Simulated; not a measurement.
Method: DFT PBE, scalar-relativistic, plane waves, PAW. Settings: cutoff 420 eV, Γ-centred meshes spaced at most about 0.3 Å⁻¹, and about 0.25 Å⁻¹ or finer for metals (2π included), Gaussian smearing. No spin polarisation.

All energies are static (0 K, no zero-point motion).

Compare these two cells of Be₃CdS₂, each relaxed at this level.

A. Space group Cmmm (No. 65), orthorhombic, a = 5.552 Å, b = 10.751 Å, c = 3.216 Å. Around Be on a site of symmetry m2m lie 1 S at 1.99 Å and 2 Cd at 2.52 Å; Be on a site of symmetry mmm is surrounded by 4 S at 2.17 Å and 2 Cd at 2.78 Å; around Cd lie 4 Be at 2.52 Å and 2 Be at 2.78 Å; around S lie 1 Be at 1.99 Å and 2 Be at 2.17 Å.

B. Space group P6/mmm (No. 191), hexagonal, a = 5.598 Å, c = 3.142 Å. Around Be lie 4 S at 2.25 Å, 2 Cd at 2.80 Å and 4 Be at 2.80 Å; around Cd lie 6 Be at 2.80 Å and 2 Cd at 3.14 Å; S has 6 Be at 2.25 Å.

Question: Which would you expect to be lower, and how large is the difference?

Answer: B is lower, by 11 meV/atom. A has space group Cmmm (No. 65), 16.0 Å³/atom and no gap on its mesh; B has space group P6/mmm (No. 191), 14.2 Å³/atom and no gap. Counting S atoms around Be and Cd (those within 1.25 times the shortest such distance or 1.15 times the sum of covalent radii; a plus sign parts nearer from farther groups; the shortest distance is added where it is long for a bond; a slash parts the counts of unlike sites), A has Be 1/4, Cd 8+4 from 3.5 Å and B has Be 4, Cd 12 from 3.6 Å. The denser one is the lower, and pressure would at first widen the difference. Even the lower one lies +0.04 eV/atom against the reference forms of the elements (uncorrected), so neither is stable at this level. Both come from invented guesses. Shaken at random and relaxed again, B falls into a cell with space group P2_12_12 (No. 18), 0.35 eV/atom lower and the lowest form computed, so it is a saddle point or a shallow minimum.

The k mesh leaves some 4 meV/atom of noise in the energy of each metallic cell. Cells without such a test can be saddle points. Some structure types and database cells were kept out of the candidates from the start, so a known form may be missing.
